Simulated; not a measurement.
Calculated field gradients at the nuclei for GeS2 under strain

The cell is an entry of the Crystallography Open Database (COD), relaxed with PBE at fixed cell and then changed (z compressed by 3 %, ions relaxed).

```xyz
18
Lattice="0.0000 11.1700 3.3271 5.8300 0.0000 3.3271 5.8300 11.1700 0.0000" Properties=species:S:1:pos:R:3 pbc="T T T"
Ge    0.0000    0.0000    0.0504
Ge    2.9150    5.5850    1.7139
Ge    7.2382    3.1096    3.2408
Ge    4.4218   19.2304    3.2408
Ge    7.3368    8.6946    4.9043
Ge    4.3232   13.6454    4.9043
S     6.3800   12.8532    1.4245
S     5.2800    9.4868    1.4245
S     2.3650    7.2682    3.0880
S     3.4650    3.9018    3.0880
S     7.7413   10.7664    5.6030
S     3.9187   11.5736    5.6030
S     6.8337    5.1814    3.9395
S     4.8263   17.1586    3.9395
S     6.4752   14.0266    4.4922
S     5.1848    8.3134    4.4922
S     8.0998    8.4416    2.8286
S     3.5602   13.8984    2.8286
```

Atoms are numbered from 1 in the order listed; like atoms form one site, named after its first atom.

Computed with an electronic-structure code: DFT, PBE, plane waves and PAW, scalar-relativistic, 420 eV cutoff, Γ-centred 6×6×6 k-points, Fermi–Dirac smearing 0.02 eV.

C_Q = eQV_zz/h, which is 24.18 MHz for Q = 1 b and V_zz = 10²¹ V/m²; η = (V_xx − V_yy)/V_zz.

⁷³Ge: I = 9/2, Q = -196.0 mb; ³³S: I = 3/2, Q = -69.40 mb. Quadrupole moments are those of Pyykkö's year-2017 table.

(1) Which values are expected at the nuclei?

Answers

(1) 

```csv
site,atoms (order as listed),first shell,"V_xx, V_yy, V_zz (10²¹ V/m²)",η,C_Q (MHz)
Ge1,"1, 2",4 S at 2.24 Å,"1.08, 1.44, -2.53",0.14,12.0
Ge3,"3, 4, 5, 6",4 S at 2.22–2.25 Å,"0.53, 1.01, -1.54",0.31,7.30
S7,"7, 8, 9, 10","2 Ge at 2.24–2.25 Å, angle 99°","5.61, 13.22, -18.83",0.40,31.6
S11,"11, 12, 13, 14","2 Ge at 2.22–2.24 Å, angle 100°","5.94, 14.22, -20.2",0.41,33.8
S15,"15, 16, 17, 18","2 Ge at 2.22–2.23 Å, angle 100°","6.31, 12.75, -19.07",0.34,32.0
```

At S7, S11 and S15 V_zz stands upright on the plane of its two bonds (within 4°) in each case.

The database positions were far from equilibrium, so the relaxed structure may not be the compound's real one.

The relaxation (5 steps) took 2.8 min of wall time (9.8 min of CPU time) and 2.5 GiB at its peak, on 4 threads of Intel Xeon Platinum 8488C (Sapphire Rapids) (x86_64; 16 cores open to the job, memory cap 8.0 GiB, no GPU), a shared host with a load of 0.4 a core.
